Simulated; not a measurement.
Zr$_{2}$PS, a cell with some sites substituted

```yaml
crystal:
  lattice:
    - [1.83844, 3.14790, -0.00502]
    - [-1.82084, 3.13774, 0.01233]
    - [-0.06186, 0.01506, 13.03248]
  atoms:
    - { symbol: Zr, position: [0.33368, 0.35737, 0.10163] }
    - { symbol: Zr, position: [0.61363, 0.65492, 0.60018] }
    - { symbol: Zr, position: [0.32598, 0.40497, 0.41799] }
    - { symbol: Zr, position: [0.71247, 0.64191, 0.91268] }
    - { symbol: P, position: [0.93769, 0.05295, 0.00557] }
    - { symbol: P, position: [0.95518, 0.05954, 0.48419] }
    - { symbol: S, position: [0.67072, 0.65399, 0.25199] }
    - { symbol: S, position: [0.30058, 0.32655, 0.74551] }
```

Method: r2SCAN, no spin polarisation; PAW, plane waves to 500 eV, 6×6×2 (shifted by 0, 0.5, 0.5 steps) mesh, fermi-dirac occupations (width 0.1 eV), atoms fixed.

**Forces.** The largest is on Zr3: 8.78 eV/Å, components (-1.35, -3.29, -8.03). It makes 130° with the line to a nearest neighbour, P6 at 2.17 Å.
**Electronic structure.** It is a metal, with about 3.3 states/eV a cell as the mean within 0.25 eV of the Fermi level, mostly Zr d (82 %).
**Formation energy.** -1.11 eV an atom against the elements' usual phases (free molecules for gases, crystals otherwise, with no correction for O₂ or N₂), so it is bound against them; other compounds may still compete. Relaxing would lower it.
**Stress.** The pressure is 14.8 GPa (compression positive), so with the atoms held at these fractions the cell would first expand; the forces are large, so a full relaxation may end otherwise. The principal stresses 2.9, 16.0, 25.3 GPa differ, so its shape would change too.

Origin: a cell with some sites substituted, so it need not be a known compound. Caveats: many states at the Fermi level without spin polarisation, so a magnetic state may lie lower; the k mesh is coarse if the cell is a metal; atoms or cell far from equilibrium.

The run behind this (8 atoms in its input) took 62 s on 2 threads (processor not recorded). The program was a development build.
